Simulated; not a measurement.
RbHg2: from a trial structure to a relaxed crystal

These are results of DFT PBE, scalar-relativistic, plane waves, PAW, not measurements. Cutoff 420 eV, Γ-centred k mesh, Gaussian smearing, no spin polarisation in the final step.

RbHg2 was placed on the sites of a reported ThCu2 cell (P6/mmm, No. 191), with Rb in place of Th, Hg in place of Cu, at a guessed volume.

```
Rb Hg
1.0
     5.33699    0.00000    0.00000
    -2.66850    4.62197    0.00000
     0.00000    0.00000    4.21341
Rb Hg
1 2
Direct
  0.00000 0.00000 0.00000
  0.33333 0.66667 0.50000
  0.66667 0.33333 0.50000
```

Cell and atoms relax at zero pressure; the relaxation can't lower the symmetry of the start.

Formation energies are uncorrected and refer to the elements' standard structures at the same level.

Question: What does it relax into?

Answer: It keeps P6/mmm (No. 191). The result has the AlB2 structure. Conventional cell: a = 5.438 Å, c = 4.620 Å. Around Rb lie 12 Hg at 3.90 Å; Hg is coordinated by 3 Hg at 3.14 Å.

```cif
data_structure
_symmetry_space_group_name_H-M 'P6/mmm'
_symmetry_Int_Tables_number 191
_cell_length_a 5.4384
_cell_length_b 5.4384
_cell_length_c 4.6198
_cell_angle_alpha 90.000
_cell_angle_beta 90.000
_cell_angle_gamma 120.000
_cell_volume 118.33
loop_
_atom_site_label
_atom_site_type_symbol
_atom_site_symmetry_multiplicity
_atom_site_Wyckoff_symbol
_atom_site_fract_x
_atom_site_fract_y
_atom_site_fract_z
_atom_site_occupancy
Rb1 Rb 1 a 0.00000 0.00000 0.00000 1
Hg1 Hg 2 d 0.33333 0.66667 0.50000 1
```

Question: What are its volume, energy, density and gap?

Answer: The volume per atom is 39.44 Å³. The density is 6.83 g/cm³. The energy over the elements is -0.27 eV/atom. The gap on the 12×12×10 mesh is 0 eV (a metal).

The final run used a 12×12×10 mesh on its 3-atom cell and 0.10 eV smearing. The k mesh leaves about 4 meV/atom of noise in metals. Spin–orbit coupling is left out. A structure relaxed within its symmetry needn't be a true minimum.

Cost: 3 runs of about 2.8 core-minutes in all, on Intel Xeon 6975P-C (Granite Rapids) (shared hosts).